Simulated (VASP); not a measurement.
# PbS: relaxation of the cell

PbS, Fm-3m (no. 225), 2 atoms in the cell. PBE, spin-orbit coupling; PAW potentials Pb_d, S (PBE set).

The cell is changed on purpose: volume scaled by 1.03.

What the run is for: cell; Relaxation passes: 3.

## Input

INCAR.step1:
```
GGA = PE
LSORBIT = T
MAGMOM = 0 0 0 0 0 0
LORBIT = 11
ISMEAR = 0
SIGMA = 0.03
LWAVE = F
LCHARG = F
NSW = 80
PREC = Accurate
LASPH = T
LREAL = F
ALGO = Normal
EDIFF = 1E-7
NELM = 200
GGA_COMPAT = F
IBRION = 2
ISIF = 3
EDIFFG = -0.002
NELMIN = 4
ENCUT = 690
EFERMI = MIDGAP
KPAR = 4
POTIM = 0.5
```

INCAR.step4, as INCAR.step1 but for:
```
- NSW = 80
- IBRION = 2
- ISIF = 3
- EDIFFG = -0.002
- NELMIN = 4
- POTIM = 0.5
+ ISIF = 2
```

KPOINTS:
```
Automatic mesh
0
Gamma
  8 8 8
  0 0 0
```

POSCAR.step1:
```
PbS
1.0
    0.0000000000      2.9951157712      2.9951157712
    2.9951157712      0.0000000000      2.9951157712
    2.9951157712      2.9951157712      0.0000000000
Pb S
1 1
Direct
    0.0000000000      0.0000000000      0.0000000000
    0.5000000000      0.5000000000      0.5000000000
```

Commands (each step's output is kept before the next begins):
```
cat potpaw_PBE.64/Pb_d/POTCAR potpaw_PBE.64/S/POTCAR > POTCAR
cp INCAR.step1 INCAR
cp POSCAR.step1 POSCAR
mpirun -np 4 vasp_ncl > vasp.out
cp CONTCAR POSCAR
mpirun -np 4 vasp_ncl > vasp.out
cp CONTCAR POSCAR
mpirun -np 4 vasp_ncl > vasp.out
cp CONTCAR POSCAR
cp INCAR.step4 INCAR
mpirun -np 4 vasp_ncl > vasp.out
```

## Result

- Volume (A^3): 54.049
- Pressure left (GPa): 0.00
- Ionic steps: 5
- SCF steps in all: 83

Ionic steps (each pass sets up its plane waves anew for its first cell):

| Pass | Step | Energy (eV) | Volume (A^3/atom) | Pressure (GPa) | SCF steps |
|---|---|---|---|---|---|
| 1 | 1 | -9.14589 | 26.8683 | 0.31 | 16 |
| 1 | 2 | -9.14617 | 27.0692 | -0.08 | 10 |
| 1 | 3 | -9.14619 | 27.0243 | 0.00 | 9 |
| 2 | 4 | -9.14620 | 27.0243 | 0.00 | 16 |
| 3 | 5 | -9.14620 | 27.0243 | 0.00 | 16 |

The volume after each pass is 27.0243, 27.0243, 27.0243 A^3/atom.

VASP 6.6.1 took 219 s on 4 cores (Intel Xeon 6975P-C (Granite Rapids)), a shared host.
